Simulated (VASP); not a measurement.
**VASP 6.6.1 run: Be₂C**

INCAR

```
LCHARG = .FALSE.
ALGO = Normal
NSW = 0
NELM = 75
NBANDS = 11
ISIF = 2
PREC = Accurate
IBRION = -1
LREAL = .FALSE.
SIGMA = 0.01
EDIF = 1E-7
ENCUT = 520
METAGGA = R2SCAN
ISMEAR = 0
LASPH = .TRUE.
LWAVE = .FALSE.
```

KPOINTS

```
KPOINTS created by Atomic Simulation Environment
0
Gamma
10 10 10
0 0 0
```

POSCAR

```
C  Be
 1.0000000000000000
     0.0464986634000000    2.1529721609000001    2.1529721609000001
     2.1529721609000001    0.0464986634000000    2.1529721609000001
     2.1529721609000001    2.1529721609000001    0.0464986634000000
 C   Be
   1   2
Cartesian
  0.0000000000000000  0.0000000000000000 -0.0000000000000000
  1.0910136547713847  1.0910136547713847  1.0910136547713849
  3.2614293304286148  3.2614293304286148  3.2614293304286144
```

The recommended PBE PAW datasets give the neutral cell 8 valence electrons.

Command

```
mpirun -np 1 vasp_std
```

OSZICAR

```
N       E                     dE             d eps       ncg     rms          rms(c)
DAV:   1     0.439248633608E+00    0.43925E+00   -0.41423E+03  2560   0.691E+02
DAV:   2    -0.209663703773E+02   -0.21406E+02   -0.20259E+02  3407   0.127E+02
DAV:   3    -0.216377276416E+02   -0.67136E+00   -0.66879E+00  3334   0.173E+01
DAV:   4    -0.216408715597E+02   -0.31439E-02   -0.31429E-02  2971   0.134E+00
DAV:   5    -0.216408852188E+02   -0.13659E-04   -0.13659E-04  3277   0.795E-02    0.534E+00
DAV:   6    -0.193466498064E+02    0.22942E+01   -0.25878E+00  2854   0.830E+00    0.266E+00
DAV:   7    -0.193899116182E+02   -0.43262E-01   -0.30820E-01  3168   0.355E+00    0.150E+00
DAV:   8    -0.194199340322E+02   -0.30022E-01   -0.35839E-02  2662   0.161E+00    0.164E-01
DAV:   9    -0.194199851159E+02   -0.51084E-04   -0.31432E-04  3293   0.147E-01
   1 F= -.19419985E+02 E0= -.19419985E+02  d E =-.111781E-66
```

From OUTCAR

```
k-points           NKPTS =    116   k-points in BZ     NKDIM =    116   number of bands    NBANDS=     11

   NELECT =       8.0000    total number of electrons

   dimension x,y,z NGX =    24 NGY =   24 NGZ =   24
   dimension x,y,z NGXF=    48 NGYF=   48 NGZF=   48

  energy-cutoff  :      520.00
  volume of cell :       19.31
      direct lattice vectors                 reciprocal lattice vectors
     0.046498663  2.152972161  2.152972161    -0.239899374  0.234827700  0.234827700
     2.152972161  0.046498663  2.152972161     0.234827700 -0.239899374  0.234827700
     2.152972161  2.152972161  0.046498663     0.234827700  0.234827700 -0.239899374

 k-points in reciprocal lattice and weights: KPOINTS created by Atomic Simulation Env
   0.00000000  0.00000000  0.00000000       0.001
   0.10000000  0.00000000  0.00000000       0.006
   0.20000000  0.00000000  0.00000000       0.006
   0.30000000  0.00000000  0.00000000       0.006
   0.40000000 -0.00000000 -0.00000000       0.006
   0.50000000 -0.00000000 -0.00000000       0.003
   0.10000000  0.10000000 -0.00000000       0.006
   0.20000000  0.10000000 -0.00000000       0.012
   ...

 E-fermi :   8.3603

 k-point     1 :       0.0000    0.0000    0.0000
  band No.  band energies     occupation
      1      -8.1180      2.00000
      2       8.0941      2.00000
      3       8.2408      2.00000
      4       8.2408      2.00000
      5      12.3141      0.00000
      6      13.1636      0.00000
      7      13.1636      0.00000
      8      16.3113      0.00000
      9      22.8955      0.00000
     10      23.0312      0.00000
     11      23.0312      0.00000

 k-point     2 :       0.1000    0.0000    0.0000
  band No.  band energies     occupation
      1      -7.9426      2.00000
      2       6.8539      2.00000
      3       7.7746      2.00000
      4       7.8977      2.00000
      5      12.8323      0.00000
      6      13.6527      0.00000
      7      13.9945      0.00000
      8      16.7042      0.00000
      9      21.4484      0.00000
     10      21.6906      0.00000
     11      23.4591      0.00000

 k-point     3 :       0.2000    0.0000    0.0000
  band No.  band energies     occupation
      1      -7.4233      2.00000
      2       4.3558      2.00000
      3       7.1414      2.00000
      4       7.2262      2.00000
      5      13.7089      0.00000
      6      14.4377      0.00000
      7      15.0211      0.00000
      8      17.6294      0.00000
      9      20.2436      0.00000
     10      20.7195      0.00000
     11      24.6816      0.00000

 k-point     4 :       0.3000    0.0000    0.0000
  band No.  band energies     occupation
      1      -6.5928      2.00000
      2       1.8650      2.00000
      3       6.6027      2.00000
      4       6.6281      2.00000
      5      13.9774      0.00000
      6      14.5072      0.00000
      7      15.6365      0.00000
      8      18.4771      0.00000
      9      20.8177      0.00000
     10      21.5526      0.00000
     11      26.1278      0.00000

 k-point     5 :       0.4000   -0.0000   -0.0000
  band No.  band energies     occupation
      1      -5.5819      2.00000
      2      -0.2029      2.00000
      3       6.2472      2.00000
      4       6.2728      2.00000
      5      13.6710      0.00000
      6      14.1287      0.00000
      7      16.0581      0.00000
      8      19.0503      0.00000
      9      22.6736      0.00000
     10      23.6132      0.00000
     11      27.1845      0.00000

 ...

  Total        1.3418239      1.3418239      1.3418239     -0.6084908     -0.6084908     -0.6084908
  in kB      111.3168810    111.3168810    111.3168810    -50.4800195    -50.4800195    -50.4800195
  external PRESSURE =     111.3168810 kB  Pullay stress =       0.0000000 kB

 POSITION                                       TOTAL-FORCE (eV/Angst)
 -----------------------------------------------------------------------------------
      0.00000      0.00000      0.00000         0.000000      0.000000      0.000000
      1.09101      1.09101      1.09101        -0.001123     -0.001123     -0.001123
      3.26143      3.26143      3.26143         0.001123      0.001123      0.001123
 -----------------------------------------------------------------------------------
    total drift:                               -0.000000     -0.000000     -0.000000

  FREE ENERGIE OF THE ION-ELECTRON SYSTEM (eV)
  ---------------------------------------------------
  free  energy   TOTEN  =       -19.4199851159 eV

  energy  without entropy=      -19.4199851159  energy(sigma->0) =      -19.41998512
```

It converged. Results: gap between bands v and c on the k mesh 1.48 eV; least direct gap on the k mesh 4.07 eV; pressure 11.1 GPa. Band v is the last that the valence electrons fill when counted band by band, and c is the next.

One setting is odd (misspelt tag), but here it hardly changes the result.

On sound settings r²SCAN gives a gap of 1.49 eV on its mesh and a pressure of 11.1 GPa for the intended cell. This run's energy (σ→0) differs from it by 0 meV an atom.

The run took about 34 s on one core of a shared host (Intel Xeon Platinum 8488C) and held 0.15 GiB at most.
